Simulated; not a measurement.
Order or clustering in the alloy of Si and Sn, share of Sn 0.875

Calculated with an electronic-structure code (density functional theory, PAW, plane waves); no spin–orbit coupling unless a column names it. Diamond supercells of 64 atoms, Sn56Si8, each with another arrangement on the 64 mixed sites. Volume and atoms (shape held) were relaxed with PBEsol at the single k point (¼, ¼, ¼) without its symmetry partners. A random alloy has 0.219 of its neighbour pairs on the mixed sites unlike.

| cell | made as | unlike share, first neighbours | second neighbours |
| --- | --- | --- | --- |
| A | unlike neighbours preferred | 0.250 | 0.203 |
| B | random | 0.234 | 0.224 |
| C | random | 0.219 | 0.224 |
| D | clustered | 0.125 | 0.198 |
| E | quasirandom | 0.219 | 0.234 |

**Question.** Which arrangement is likely lowest, and does the alloy prefer like or unlike neighbours?

**Answer.** PBEsol: E.

```json
{"cell": "A", "PBEsol (meV per atom above the lowest)": "0.8", "volume per atom (Å³)": "32.70"}
{"cell": "B", "PBEsol (meV per atom above the lowest)": "2.4", "volume per atom (Å³)": "32.70"}
{"cell": "C", "PBEsol (meV per atom above the lowest)": "3.4", "volume per atom (Å³)": "32.69"}
{"cell": "D", "PBEsol (meV per atom above the lowest)": "3.1", "volume per atom (Å³)": "32.62"}
{"cell": "E", "PBEsol (meV per atom above the lowest)": "0.0", "volume per atom (Å³)": "32.66"}
```

By PBEsol the spread is 0.22 eV for the cell, 27 meV per atom of the rarer kind; kT is 26 meV at 300 K and 86 meV at 1000 K. No preference is resolved: the energy doesn't follow the share of unlike first neighbours alone.

One sample of each arrangement in one small cell. Such cells bear on short-range order within one coherent crystal, not on whether the alloy separates into two; ordered cells could also gain by a change of shape or angles that was held.

Time and hardware: 5 timed runs behind this (inputs of 64 atoms) needed 6.5 to 7.4 s of wall time each (median 6.8 s), on one NVIDIA GB200 GPU, with 8 threads of Arm Neoverse V2. Launch command: `dft run in.yaml --threads 8 --pin off --max-ram 118750MiB --runs-dir r --events-out ev --progress --plain --backend cuda --devices 0, --max-vram 170GiB`. The hosts were shared with other jobs. The program was a development build.
